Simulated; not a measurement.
A plane-wave DFT run (scalar-relativistic PAW potentials unless the input names others): input and command.

```yaml
crystal:
  lattice:
    - [5.1934294821, 0.0, 0.0]
    - [0.0, 5.1934294821, 0.0]
    - [0.0, 0.0, 3.8871163364]
  atoms:
    - { symbol: Ga, position: [0.0, 0.0, 0.0] }
    - { symbol: Ge, position: [0.0, 0.5, 0.5] }
    - { symbol: Ge, position: [0.5, 0.0, 0.5] }
    - { symbol: O, position: [0.2208518333, 0.2208518333, 0.2592396548] }
    - { symbol: O, position: [0.2208518333, 0.7791481667, 0.7407603452] }
    - { symbol: O, position: [0.7791481667, 0.7791481667, 0.2592396548] }
    - { symbol: O, position: [0.7791481667, 0.2208518333, 0.7407603452] }
basis:
  ecutwfc: 420
kpoints:
  mp_grid: { grid: [5, 5, 7] }
hamiltonian:
  xc: pbe
  dispersion: d3bj
scf:
  occupations: { method: gaussian, width: 0.1 }
  convergence: { dr2_threshold: 1.0e-08 }
output:
  forces: true
  eigenvalues: true
  stress: true
```

```bash
dft run input.yaml --threads 1 --pin off --max-ram 2560MiB --backend cpu --events-out ev --progress --plain --runs-dir out
```

Abridged log:
```
Warning: output.stress: scf.convergence.dr2_threshold = 1e-8 eV is looser than the 7e-10 eV advised for a printed stress (1e-10 eV for each atom of the cell: 7). ...
Basis set: ecut = 420 eV, 2077 PW (Γ), exchange–correlation on 72×72×54 points (8 copies of the dense FFT grid, shifted against one another)
Bands: 40, of which v1, the nominal top of the filled ones, is band 33 counted from 1 (32 counted from 0)
Symmetry: 8 space group operations
k-points: 24 of 175 (time reversal used)
SCF iter   1: F=—  HF=-14641.758881 eV  |F-HF|=—  |Δ(HF+E_count)|=         —  Δρ=4.69e-3  dr2=1.44e-2  ethr=1.77e-3  ⟨swp⟩=5.6  Hψ=3796  notcnv=0
SCF iter   2: F=—  HF=-14641.757423 eV  |F-HF|=—  |Δ(HF+E_count)|=   1.46e-3  Δρ=1.18e-3  dr2=2.59e-3  ethr=2.21e-5  ⟨swp⟩=2.1  Hψ=1584  notcnv=0  defer=5
SCF iter   3: F=—  HF=-14641.756961 eV  |F-HF|=—  |Δ(HF+E_count)|=   4.62e-4  Δρ=7.59e-4  dr2=8.75e-4  ethr=3.98e-6  ⟨swp⟩=2.0  Hψ=1360  notcnv=0  defer=5
SCF iter   4: F=—  HF=-14641.756555 eV  |F-HF|=—  |Δ(HF+E_count)|=   4.06e-4  Δρ=2.14e-4  dr2=1.34e-4  ethr=1.35e-6  ⟨swp⟩=2.0  Hψ=1299  notcnv=0  defer=5
SCF iter   5: F=—  HF=-14641.756511 eV  |F-HF|=—  |Δ(HF+E_count)|=   4.42e-5  Δρ=6.74e-5  dr2=6.97e-6  ethr=2.06e-7  ⟨swp⟩=2.0  Hψ=1232  notcnv=0  defer=5
SCF iter   6: F=—  HF=-14641.756277 eV  |F-HF|=—  |Δ(HF+E_count)|=   2.34e-4  Δρ=1.42e-5  dr2=1.83e-7  ethr=1.07e-8  ⟨swp⟩=2.0  Hψ=1352  notcnv=0  defer=5
SCF iter   7: F=-14641.756277 eV  HF=-14641.756277 eV  |F-HF|=8.73e-10  |Δ(HF+E_count)|=   1.37e-9  Δρ=3.59e-6  dr2=7.08e-9  ethr=1.54e-11  ⟨swp⟩=7.1  Hψ=4633  notcnv=0
SCF 1 converged in 7 iterations: F = -14641.756277 eV  dr2 = 7.08e-9
SCF converged after 7 iterations
Free energy (F): -14641.756277 eV
Harris-Foulkes:  -14641.756277 eV  (|F-HF|=8.73e-10)
Internal energy: -14641.748910 eV  (E = F + TS)
E sigma→0 (E₀):  -14641.752593 eV
Entropy (-TS):   -0.007368 eV (-1.053 meV/atom)
Fermi energy:    7.165591 eV
  E_disp       = -1.087937  (pairwise vdW)
--- Forces (eV/Å), atoms counted from 1 ---
  atom   1  Ga     0.00000000     0.00000000     0.00000000
  atom   2  Ge     0.00000000     0.00000000     0.00000000
  atom   3  Ge     0.00000000     0.00000000     0.00000000
  atom   4  O      0.00604432     0.00604432    -0.00231898
  atom   5  O      0.00604432    -0.00604432     0.00231898
  atom   6  O     -0.00604432    -0.00604432    -0.00231898
  atom   7  O     -0.00604432     0.00604432     0.00231898
--- Stress (GPa, compression-positive) ---
       -1.730156       0.000000       0.000000
        0.000000      -1.730156       0.000000
        0.000000       0.000000      -1.801215
  P = ⅓ Tr σ = -1.7538 GPa (-17.538 kbar)
```

Apart from outputs, empty bands and the relaxation, which only the reference makes, the input differs from a reference run on usual settings in hamiltonian.dispersion: not typed → "d3bj"; kpoints.mp_grid.grid: [8, 8, 10] → [5, 5, 7]; scf.convergence.dr2_threshold: not typed → 1e-08. The reference, at the same geometry, ended its own course with pressure -0.01 GPa, largest force 0.001 eV/Å, no gap on the mesh. This run converged in 7 SCF iterations with an energy at zero smearing 155 meV/atom below the reference's (the Hamiltonian itself differs), pressure -1.75 GPa, largest force 0.009 eV/Å, no gap on the mesh. Its k mesh is looser than usual. The Hamiltonian differs as well, so the change in the result can't be put down to that alone.

It took 9.4 s on 1 thread of Arm Neoverse V2, with other jobs on the host, peak memory 0.35 GiB.